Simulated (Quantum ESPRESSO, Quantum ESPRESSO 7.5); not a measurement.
# graphene, 2 layers, AB stacking: a series in the field along the normal

Aim: how the results for graphene, 2 layers, AB stacking change with the field along the normal.

Calculated with Quantum ESPRESSO 7.5; plane-wave DFT, PBE, GBRV ultrasoft pseudopotentials (geometry by pw.x at PBE-D3(BJ), GBRV ultrasoft).

## Step 1: Starting point

The cell holds 4 atoms: 4 C. Cell: a = 2.467 Å, b = 2.467 Å, c = 20.200 Å, α = 90.0°, β = 90.0°, γ = 120.0°. It derives from C. Vacuum lies along c.

As a file:

```cif
data_structure
_symmetry_space_group_name_H-M 'P 1'
_symmetry_Int_Tables_number 1
_cell_length_a 2.4670
_cell_length_b 2.4670
_cell_length_c 20.2000
_cell_angle_alpha 90.000
_cell_angle_beta 90.000
_cell_angle_gamma 120.000
_cell_volume 106.47
loop_
_atom_site_label
_atom_site_type_symbol
_atom_site_fract_x
_atom_site_fract_y
_atom_site_fract_z
_atom_site_occupancy
C1 C 0.66667 0.33333 0.42079 1
C2 C 0.33333 0.66667 0.42079 1
C3 C 0.00000 0.00000 0.57921 1
C4 C 0.66667 0.33333 0.57921 1
```

Set-up: Cell and atoms are relaxed without a field with a D3(BJ) correction and then held. Sawtooth field with dipole correction, 17 Å of vacuum in the starting cell, Fermi-Dirac smearing of 0.002 Ry; bands along a path at each field. The mesh is dense, to resolve K.

Members -0.05, 0.1, -0.1, 0.2, -0.2, 0.3 and -0.3 took the same steps and show in the table alone.

## Step 2: Variable-cell relaxation of the reference

What the set-up leaves free in this member is relaxed.

The input, ref.relax.in:

```
&control
  prefix = 'ref.relax'
  outdir = './out'
  pseudo_dir = './pseudo'
  nstep = 80
  forc_conv_thr = 0.0004
  calculation = 'vc-relax'
  etot_conv_thr = 1e-06
/
&system
  ibrav = 0
  nat = 4
  ntyp = 1
  ecutwfc = 50
  ecutrho = 250
  vdw_corr = 'grimme-d3'
  dftd3_version = 4
  occupations = 'smearing'
  smearing = 'fd'
  degauss = 0.004
/
&electrons
  conv_thr = 1e-09
  mixing_beta = 0.4
  electron_maxstep = 120
  mixing_mode = 'plain'
/
&ions
/
&cell
  cell_dofree = '2Dxy'
  press_conv_thr = 0.3
/
ATOMIC_SPECIES
  C   12.0110  c_pbe_v1.2.uspp.F.UPF
CELL_PARAMETERS angstrom
  2.46700000000000 0.00000000000000 0.00000000000000
  -1.23350000000000 2.13648467113621 0.00000000000000
  0.00000000000000 0.00000000000000 20.20000000000000
ATOMIC_POSITIONS crystal
  C   0.666666666700 0.333333333300 0.420792079208
  C   0.333333333300 0.666666666700 0.420792079208
  C   0.000000000000 0.000000000000 0.579207920792
  C   0.666666666700 0.333333333300 0.579207920792
K_POINTS automatic
  12 12 1 0 0 0
```

Run with:

```bash
> OMP_NUM_THREADS=1 mpirun -n 4 pw.x -nk 4 -in ref.relax.in > ref.relax.out
```

Output:

```text
Program PWSCF v.7.5 starts
[citation notice left out]

     Parallel version (MPI & OpenMP), running on       4 processor cores
     Number of MPI processes:                 4
     Threads/MPI process:                     1

     MPI processes distributed on     1 nodes
[...]
Current dimensions of program PWSCF are:
     Max number of different atomic species (ntypx) = 10
     Max number of k-points (npk) =  40000
     Max angular momentum in pseudopotentials (lmaxx) =  4
     Message from routine setup:
     using ibrav=0 with symmetry is DISCOURAGED, use correct ibrav instead

     K-points division:     npool     =       4
     Subspace diagonalization in iterative solution of the eigenvalue problem:
     a serial algorithm will be used

     G-vector sticks info
     --------------------
     sticks:   dense  smooth     PW     G-vecs:    dense   smooth      PW
     Sum         379     301     91                47971    34383    6091

     Using Slab Decomposition

     bravais-lattice index     =            0
     lattice parameter (alat)  =       4.6620  a.u.
     unit-cell volume          =     718.4837 (a.u.)^3
     number of atoms/cell      =            4
     number of atomic types    =            1
     number of electrons       =        16.00
     number of Kohn-Sham states=           12
     kinetic-energy cutoff     =      50.0000  Ry
     charge density cutoff     =     250.0000  Ry
     scf convergence threshold =      1.0E-09
     mixing beta               =       0.4000
     number of iterations used =            8  plain     mixing
     energy convergence thresh.=      1.0E-06
     force convergence thresh. =      4.0E-04
     press convergence thresh. =      3.0E-01
     Exchange-correlation= SLA  PW   PBE  PBE
                           (   1   4   3   4   0   0   0)
     nstep                     =           80

     celldm(1)=   4.661954  celldm(2)=   0.000000  celldm(3)=   0.000000
     celldm(4)=   0.000000  celldm(5)=   0.000000  celldm(6)=   0.000000

     crystal axes: (cart. coord. in units of alat)
               a(1) = (   1.000000   0.000000   0.000000 )
               a(2) = (  -0.500000   0.866025   0.000000 )
               a(3) = (   0.000000   0.000000   8.188083 )

     reciprocal axes: (cart. coord. in units 2 pi/alat)
               b(1) = (  1.000000  0.577350 -0.000000 )
               b(2) = (  0.000000  1.154701  0.000000 )
               b(3) = (  0.000000 -0.000000  0.122129 )

     PseudoPot. # 1 for C  read from file:
     ./pseudo/c_pbe_v1.2.uspp.F.UPF
     Pseudo is Ultrasoft + core correction, Zval =  4.0
     Generated by new atomic code, or converted to UPF format
     Using radial grid of  721 points,  4 beta functions with:
                l(1) =   0
                l(2) =   0
                l(3) =   1
                l(4) =   1
     Q(r) pseudized with  8 coefficients,  rinner =    1.100   1.100   1.100

     atomic species   valence    mass     pseudopotential
     C                 4.00    12.01100     C ( 1.00)

     12 Sym. Ops., with inversion, found ( 6 have fractional translation)

   Cartesian axes

     site n.     atom                  positions (alat units)
         1        C      tau(   1) = (   0.5000000   0.2886751   3.4454803  )
         2        C      tau(   2) = (  -0.0000000   0.5773503   3.4454803  )
         3        C      tau(   3) = (   0.0000000   0.0000000   4.7426024  )
         4        C      tau(   4) = (   0.5000000   0.2886751   4.7426024  )

     --------------------------------------------
     DFT-D3 Dispersion Correction (3-body terms):
     --------------------------------------------
       Reference C6 values for interpolation:

         atom   Coordination number   C6
         C          0.000            98.23
         C          0.987            86.49
         C          1.998            58.72
         C          2.999            51.56
         C          3.984            36.41

       Values used:

         atom   Coordination number  R0_AB[au]  C6      C8
         C          3.314            2.750     48.29   1396.58
         C          3.314            2.750     48.30   1396.84
         C          3.314            2.750     48.30   1396.84
         C          3.314            2.750     48.29   1396.58

         Molecular C6 ( Ry / a.u.^6 ) =       772.68

     number of k points=    19  Fermi-Dirac smearing, width (Ry)=  0.0040
                       cart. coord. in units 2pi/alat
        k(    1) = (   0.0000000   0.0000000   0.0000000), wk =   0.0138889
        k(    2) = (   0.0000000   0.0962250   0.0000000), wk =   0.0833333
        k(    3) = (   0.0000000   0.1924501   0.0000000), wk =   0.0833333
        k(    4) = (   0.0000000   0.2886751   0.0000000), wk =   0.0833333
        k(    5) = (   0.0000000   0.3849002   0.0000000), wk =   0.0833333
        k(    6) = (   0.0000000   0.4811252   0.0000000), wk =   0.0833333
        k(    7) = (   0.0000000  -0.5773503   0.0000000), wk =   0.0416667
        k(    8) = (   0.0833333   0.1443376   0.0000000), wk =   0.0833333
        k(    9) = (   0.0833333   0.2405626   0.0000000), wk =   0.1666667
        k(   10) = (   0.0833333   0.3367877   0.0000000), wk =   0.1666667
[...]
k(   19) = (   0.3333333   0.5773503   0.0000000), wk =   0.0277778

     Dense  grid:    47971 G-vectors     FFT dimensions: (  24,  24, 200)

     Smooth grid:    34383 G-vectors     FFT dimensions: (  24,  24, 180)

     Estimated max dynamical RAM per process >      45.35 MB

     Estimated total dynamical RAM >     146.28 MB

     Initial potential from superposition of free atoms

     starting charge      15.9998, renormalised to      16.0000

     negative rho (up, down):  1.973E-04 0.000E+00
     Starting wfcs are   16 randomized atomic wfcs

     total cpu time spent up to now is        2.8 secs

     per-process dynamical memory:    39.1 Mb

     Self-consistent Calculation

     iteration #  1     ecut=    50.00 Ry     beta= 0.40
     Davidson diagonalization with overlap
     ethr =  1.00E-02,  avg # of iterations =  2.7

     negative rho (up, down):  1.061E-04 0.000E+00

     total cpu time spent up to now is        3.8 secs

     total energy              =     -46.01186691 Ry
     estimated scf accuracy    <       0.36591856 Ry

     iteration #  2     ecut=    50.00 Ry     beta= 0.40
[...]
negative rho (up, down):  1.276E-04 0.000E+00

[...]
total energy              =     -45.98106958 Ry
     estimated scf accuracy    <       0.08046997 Ry

[...]
negative rho (up, down):  1.306E-05 0.000E+00

     total cpu time spent up to now is       18.9 secs

     total energy              =     -45.99475749 Ry
     estimated scf accuracy    <       0.00000738 Ry

[...]
iteration #  7     ecut=    50.00 Ry     beta= 0.40
[...]
negative rho (up, down):  1.363E-05 0.000E+00

[...]
End of self-consistent calculation

[...]
the Fermi energy is    -0.5480 ev

!    total energy              =     -45.99475849 Ry
     estimated scf accuracy    <          4.1E-12 Ry
     smearing contrib. (-TS)   =      -0.00015470 Ry
     internal energy E=F+TS    =     -45.99460380 Ry

     The total energy is F=E-TS. E is the sum of the following terms:
     one-electron contribution =    -564.87925273 Ry
     hartree contribution      =     285.95500794 Ry
     xc contribution           =     -14.54841112 Ry
     ewald contribution        =     247.51371514 Ry
     DFT-D3 Dispersion         =      -0.03566303 Ry

     convergence has been achieved in   7 iterations

     negative rho (up, down):  1.363E-05 0.000E+00

     Forces acting on atoms (cartesian axes, Ry/au):

     atom    1 type  1   force =     0.00000000    0.00000000   -0.00180072
     atom    2 type  1   force =    -0.00000000    0.00000000   -0.00148094
     atom    3 type  1   force =    -0.00000000   -0.00000000    0.00148094
     atom    4 type  1   force =     0.00000000    0.00000000    0.00180072

     Total force =     0.003297     Total SCF correction =     0.000009

     Computing stress (Cartesian axis) and pressure

     negative rho (up, down):  1.363E-05 0.000E+00
          total   stress  (Ry/bohr**3)                   (kbar)     P=        1.83
   0.00000549  -0.00000000  -0.00000000            0.81       -0.00       -0.00
  -0.00000000   0.00000549  -0.00000000           -0.00        0.81       -0.00
   0.00000000   0.00000000   0.00002636            0.00        0.00        3.88

     Energy error            =      1.9E-05 Ry
     Gradient error          =      1.8E-03 Ry/Bohr
     Cell gradient error     =      8.1E-01 kbar

     number of scf cycles    =   3
     number of bfgs steps    =   2

     enthalpy           old  =     -45.9947393283 Ry
     enthalpy           new  =     -45.9947584936 Ry

     CASE: enthalpy          _new < enthalpy          _old

     new trust radius        =       0.0050808484 bohr
     new conv_thr            =            4.5E-11 Ry

     new unit-cell volume =    716.60100 a.u.^3 (   106.18931 Ang^3 )
     density =      0.75129 g/cm^3

CELL_PARAMETERS (angstrom)
   2.463765696   0.000000000   0.000000000
  -1.231882848   2.133683681   0.000000000
   0.000000000   0.000000000  20.200000000

ATOMIC_POSITIONS (crystal)
C                0.6666666667        0.3333333333        0.4205979975
C                0.3333333333        0.6666666667        0.4205062020
C                0.0000000000        0.0000000000        0.5794937980
C                0.6666666667        0.3333333333        0.5794020025

[...]
NEW-OLD atomic charge density approx. for the potential
     New effective cutoffs (rho, wfc):  250.55   50.13

     negative rho (up, down):  1.396E-05 0.000E+00

     total cpu time spent up to now is       24.3 secs

     per-process dynamical memory:    44.6 Mb

[...]
!    total energy              =     -45.99478253 Ry
[...]
Total force =     0.003309     Total SCF correction =     0.000001
[...]
number of bfgs steps    =   3
[...]
new trust radius        =       0.0076212726 bohr
[...]
!    total energy              =     -45.99481686 Ry
[...]
Total force =     0.003384     Total SCF correction =     0.000018
[...]
number of bfgs steps    =   4
[...]
new trust radius        =       0.0114319088 bohr
[...]
!    total energy              =     -45.99486636 Ry
[...]
Total force =     0.003482     Total SCF correction =     0.000008
[...]
number of bfgs steps    =   5
[...]
new trust radius        =       0.0171478633 bohr
[...]
!    total energy              =     -45.99493696 Ry
[...]
Total force =     0.003562     Total SCF correction =     0.000020
[...]
number of bfgs steps    =   6
[...]
new trust radius        =       0.0257217949 bohr
[...]
!    total energy              =     -45.99503180 Ry
[...]
Total force =     0.003525     Total SCF correction =     0.000001
[...]
number of bfgs steps    =   7
[...]
new trust radius        =       0.0385826923 bohr
[...]
!    total energy              =     -45.99514579 Ry
[...]
Total force =     0.003176     Total SCF correction =     0.000026
[...]
number of bfgs steps    =   8
[...]
new trust radius        =       0.0578740385 bohr
[...]
!    total energy              =     -45.99524867 Ry
[...]
Total force =     0.002081     Total SCF correction =     0.000000
[...]
number of bfgs steps    =   9
[...]
new trust radius        =       0.0237670210 bohr
[...]
!    total energy              =     -45.99527153 Ry
[...]
Total force =     0.001084     Total SCF correction =     0.000002
[...]
number of bfgs steps    =  10
[...]
new trust radius        =       0.0045895001 bohr
[...]
!    total energy              =     -45.99527693 Ry
[...]
Total force =     0.000418     Total SCF correction =     0.000003
[...]
number of bfgs steps    =  11
[...]
new trust radius        =       0.0038835864 bohr
[...]
Self-consistent Calculation

     iteration #  1     ecut=    50.00 Ry     beta= 0.40
     Davidson diagonalization with overlap
     ethr =  1.00E-06,  avg # of iterations =  2.5

     Threshold (ethr) on eigenvalues was too large:
     Diagonalizing with lowered threshold

     Davidson diagonalization with overlap
     ethr =  6.06E-08,  avg # of iterations =  1.7

     negative rho (up, down):  1.811E-05 0.000E+00

     total cpu time spent up to now is       94.2 secs

     total energy              =     -45.99527663 Ry
     estimated scf accuracy    <       0.00001103 Ry

[...]
iteration #  7     ecut=    50.00 Ry     beta= 0.40
[...]
negative rho (up, down):  1.588E-05 0.000E+00

[...]
End of self-consistent calculation

          k = 0.0000 0.0000 0.0000 (  4249 PWs)   bands (ev):

   -20.0890 -19.9532  -8.5830  -7.6741  -3.5615  -3.5615  -3.5535  -3.5535
     2.8909   3.2795   3.9013   5.0711

          k =-0.0000 0.0963 0.0000 (  4271 PWs)   bands (ev):

   -19.9244 -19.7900  -8.3845  -7.4816  -4.2150  -4.2002  -3.9025  -3.8901
     3.1122   3.5032   4.1276   5.2957

          k =-0.0000 0.1926 0.0000 (  4307 PWs)   bands (ev):

   -19.4323 -19.3021  -7.7937  -6.9097  -5.8582  -5.8298  -4.6982  -4.6805
     3.7757   4.1727   4.8065   5.9682

          k =-0.0000 0.2889 0.0000 (  4291 PWs)   bands (ev):

   -18.6187 -18.4952  -7.9631  -7.9190  -6.8277  -5.9797  -5.5801  -5.5590
     4.8775   5.2738   5.9362   6.5659

          k =-0.0000 0.3852 0.0000 (  4299 PWs)   bands (ev):

   -17.4956 -17.3814 -10.1729 -10.1132  -6.3146  -6.2916  -5.5313  -4.7487
     4.1778   4.5985
[key lines of the parts left out:]
total energy              =     -45.99527844 Ry
the Fermi energy is    -0.5279 ev
convergence has been achieved in   8 iterations
```

Elapsed: 2 min, on 4 MPI ranks of Intel Xeon at 2.70GHz, shared host; peak memory 0.38 GiB; 7.9 min of CPU time.

The steps of the relaxation:

```tsv
step	energy less that of the first step (eV)	largest force (eV/Å)	volume (Å³)
1	0.0000	0.0629	106.47
2	-0.0003	0.0490	106.35
3	-0.0006	0.0463	106.26
4	-0.0009	0.0533	106.19
5	-0.0014	0.0589	106.12
6	-0.0021	0.0630	106.07
7	-0.0030	0.0646	106.02
8	-0.0043	0.0621	105.98
9	-0.0059	0.0523	105.99
10	-0.0073	0.0296	106.10
11	-0.0076	0.0146	106.20
12	-0.0077	0.0065	106.28
13	-0.0077	0.0015	106.31
14	-0.0077	0.0003	106.32
15	-0.0077	0.0003	106.32
```

```tsv
cell as run	before	after	change
a (Å)	2.467	2.465	-0.1 %
b (Å)	2.467	2.465	-0.1 %
```

The atoms that moved most (Å, along periodic axes as changes of fractional coordinates times the final cell, across vacuum about the mean position):

```tsv
atom	dx	dy	dz	length
C2	0.000	0.000	-0.098	0.098
C3	0.000	0.000	0.098	0.098
C4	0.000	0.000	0.098	0.098
C1	0.000	0.000	-0.098	0.098
```

 The last row is no step: it is a fresh SCF in the final cell with a new plane-wave basis, +0 meV from the row before.

This step gave:

- free energy: -625.7976 eV
- energy at zero smearing: -625.7965 eV
- Fermi energy: -0.5313 eV

(Continued in part 2 of 4.)

[Logs are printed without paths, hosts, clocks, repeated set-up lines and the standing remarks that a program may print on its own settings, such as how far it seeks lower states.]

[Hosts, paths, dates, database ids (printed as entryN), source tags and the programs' standing remarks are cut or masked in the printed files.]

[Maps of the electrostatic potential energy from the unnamed code leave out the sawtooth potential of an applied field or a dipole correction, so their vacuum need not be flat; planar profiles and work functions include it.]
